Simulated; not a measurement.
Input, command and steps of a relaxation.

```yaml
crystal:
  lattice:
    - [4.5440262354, 0.0, 0.0]
    - [0.0, 4.5440262354, 0.0]
    - [0.0, 0.0, 2.9934059885]
  atoms:
    - { symbol: Ca, position: [0.0, 0.5, 0.5] }
    - { symbol: Ca, position: [0.5, 0.0, 0.5] }
    - { symbol: B, position: [0.0, 0.0, 0.0] }
basis:
  ecutwfc: 420
kpoints:
  mp_grid: { grid: [4, 4, 6] }
hamiltonian:
  xc: pbe
scf:
  occupations: { method: gaussian, width: 0.1 }
  lower_state_search: "off"
output:
  forces: true
  stress: true
  eigenvalues: true
relax:
  adjacent_minimum: "off"
  f_tol: 0.04
  max_steps: 70
  cell: { stress_tol: 0.4 }
```

```bash
dft run input.yaml --threads 1 --pin off --max-ram 2560MiB --backend cpu --events-out ev --progress --plain --runs-dir out
```

Level of theory: DFT PBE, scalar-relativistic, plane waves, PAW.

Of 5 frames 5 are shown, positions in Å and forces in eV/Å; the SCF threshold varies from step to step. Steps run on the plane waves of an earlier cell, with a Pulay correction in the pressure. The basis is chosen afresh for the last frame, the zero of the energies, and at times for earlier ones too; energy and pressure step there, also at an unchanged geometry.

```xyz
3
Lattice="4.5440 0.0000 0.0000 0.0000 4.5440 0.0000 0.0000 0.0000 2.9934" Properties=species:S:1:pos:R:3:forces:R:3 pbc="T T T" step=1 free_energy_over_end_meV_per_atom=82.19 pressure_GPa=7.73
Ca    0.0000    2.2720    1.4967    0.0000    0.0000    0.0000
Ca    2.2720    0.0000    1.4967    0.0000    0.0000    0.0000
B     0.0000    0.0000    0.0000    0.0000    0.0000    0.0000
3
Lattice="4.6690 0.0000 0.0000 0.0000 4.6690 0.0000 0.0000 0.0000 3.1400" Properties=species:S:1:pos:R:3:forces:R:3 pbc="T T T" step=2 free_energy_over_end_meV_per_atom=10.76 pressure_GPa=2.18
Ca    0.0000    2.3345    1.5700    0.0000    0.0000    0.0000
Ca    2.3345    0.0000    1.5700    0.0000    0.0000    0.0000
B     0.0000    0.0000    0.0000    0.0000    0.0000    0.0000
3
Lattice="4.7014 0.0000 0.0000 0.0000 4.7014 0.0000 0.0000 0.0000 3.2282" Properties=species:S:1:pos:R:3:forces:R:3 pbc="T T T" step=3 free_energy_over_end_meV_per_atom=1.51 pressure_GPa=0.42
Ca    0.0000    2.3507    1.6141    0.0000    0.0000    0.0000
Ca    2.3507    0.0000    1.6141    0.0000    0.0000    0.0000
B     0.0000    0.0000    0.0000    0.0000    0.0000    0.0000
3
Lattice="4.7245 0.0000 0.0000 0.0000 4.7245 0.0000 0.0000 0.0000 3.2323" Properties=species:S:1:pos:R:3:forces:R:3 pbc="T T T" step=4 free_energy_over_end_meV_per_atom=1.21 pressure_GPa=-0.03
Ca    0.0000    2.3623    1.6161    0.0000    0.0000    0.0000
Ca    2.3623    0.0000    1.6161    0.0000    0.0000    0.0000
B     0.0000    0.0000    0.0000    0.0000    0.0000    0.0000
3
Lattice="4.7245 0.0000 0.0000 0.0000 4.7245 0.0000 0.0000 0.0000 3.2323" Properties=species:S:1:pos:R:3:forces:R:3 pbc="T T T" step=5 free_energy_over_end_meV_per_atom=0.00 pressure_GPa=0.02
Ca    0.0000    2.3623    1.6161    0.0000    0.0000    0.0000
Ca    2.3623    0.0000    1.6161    0.0000    0.0000    0.0000
B     0.0000    0.0000    0.0000    0.0000    0.0000    0.0000
```

The start puts this composition into another compound's structure type, which needn't suit it. At the end the space group is P4/mmm (tolerance 0.05 Å).

It took 6.7 s on 1 thread of Intel(R) Xeon(R) Platinum 8488C (Sapphire Rapids), with other jobs on the host, peak memory 0.35 GiB.

The k mesh is coarse.